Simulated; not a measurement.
Method: DFT PBE, scalar-relativistic, plane waves, PAW. Cutoff 420 eV, Γ-centred meshes of about 0.25 Å⁻¹ or finer for metals and 0.3 Å⁻¹ for insulators (2π included), Gaussian smearing. No spin polarisation.

Temperature and zero-point effects are left out.

Two relaxed structures of Ca₃As₂:

A.

```cif
data_structure
_symmetry_space_group_name_H-M 'R-3c:H'
_symmetry_Int_Tables_number 167
_cell_length_a 7.4954
_cell_length_b 7.4954
_cell_length_c 19.3667
_cell_angle_alpha 90.000
_cell_angle_beta 90.000
_cell_angle_gamma 120.000
_cell_volume 942.28
loop_
_atom_site_label
_atom_site_type_symbol
_atom_site_symmetry_multiplicity
_atom_site_Wyckoff_symbol
_atom_site_fract_x
_atom_site_fract_y
_atom_site_fract_z
_atom_site_occupancy
Ca1 Ca 18 e 0.33333 0.37614 0.41667 1
As1 As 12 c 0.66667 0.33333 0.19017 1
```

B.

```cif
data_structure
_symmetry_space_group_name_H-M 'R-3c:H'
_symmetry_Int_Tables_number 167
_cell_length_a 7.6931
_cell_length_b 7.6931
_cell_length_c 18.1490
_cell_angle_alpha 90.000
_cell_angle_beta 90.000
_cell_angle_gamma 120.000
_cell_volume 930.23
loop_
_atom_site_label
_atom_site_type_symbol
_atom_site_symmetry_multiplicity
_atom_site_Wyckoff_symbol
_atom_site_fract_x
_atom_site_fract_y
_atom_site_fract_z
_atom_site_occupancy
Ca1 Ca 18 e 0.37493 0.00000 0.25000 1
As1 As 6 b 0.00000 0.00000 0.00000 1
As2 As 6 a 0.33333 0.66667 0.91667 1
```

Problem. Which is lower in energy, and by how much?

Solution. A is lower, by 104 meV/atom. A has the anti-corundum type, space group R-3c (No. 167), 31.4 Å³/atom and a gap of 1.21 eV on its mesh; B has space group R-3c (No. 167), 31.0 Å³/atom and a gap of 0.74 eV. Counting As atoms around Ca (those within 1.25 times the shortest such distance or 1.15 times the sum of covalent radii), A has Ca 4 and B has Ca 3. Both come from trial cells of a structure search, whose lowest cell (anti-La2O3 (A sesquioxide) type, P-3m1, 28.7 Å³/atom) lies 23 meV/atom below the lower of the two.

Kohn–Sham gaps at this level usually fall short of measured ones. With atoms moved at random, A came back. B had no clear such test and can be a saddle point. Some types were kept out of the candidates beforehand, so the set may lack a known form.

Run times: 3 of the runs behind this (PBE cell relaxation; inputs of 5 to 10 atoms) needed 8.1 to 12 min of wall time each, on one thread of Intel Xeon at 2.5 GHz (Skylake/Cascade Lake). Launch command: `dft run input.yaml --threads 1 --pin off --max-ram 2560MiB --backend cpu --events-out ev --progress --plain --runs-dir out`. The hosts were shared with other jobs. The program was a development build.
